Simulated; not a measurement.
## TiW3C4: balancing the decomposition

These are results of DFT PBE, scalar-relativistic, plane waves, PAW, not measurements. Settings: cutoff 420 eV, Γ-centred meshes spaced at most about 0.3 Å⁻¹, and about 0.25 Å⁻¹ or finer for metals (2π included), Gaussian smearing. No spin polarisation.

Energies over the elements count from the elements' standard structures at the same level, with no fitted energy shifts.

Temperature and zero-point effects are left out. Spin–orbit coupling, which can matter for W, is left out. The reference form of C is held partly by dispersion forces, which this level lacks.

A trial structure of TiW3C4 (reached from: Ti and W ordered on rock salt sites; relaxed: space group I4/mmm (No. 139), a = 4.360 Å, c = 8.713 Å) has a formation energy of -0.086 eV/atom. At its composition the lowest mixture among the elements and 8 reference phases computed alike (others may be missing) consists of these:

| phase | source | ΔE_f (eV/atom) |
| --- | --- | --- |
| TiC (Fm-3m) | textbook type | -0.831 |
| WC (P-6m2) | Materials Project | -0.145 |

**Question.** Write the balanced decomposition and find its energy per atom, per formula unit and per mole of formula units.

**Answer.** Balancing Ti, W and C gives TiW3C4 → TiC + 3 WC. The left side holds 8 atoms, and the products take 2/8 (TiC) and 6/8 (WC) of them. The mixture therefore lies at 2/8 × (-0.831) + 6/8 × (-0.145) = -0.317 eV/atom. The reaction energy is -0.317 − (-0.086) = -0.231 eV/atom. Times 8 atoms that is -1.848 eV per TiW3C4, and times 96.485 it is -178 kJ per mole of TiW3C4. Decomposition is downhill, so the trial structure is unstable against this mixture.
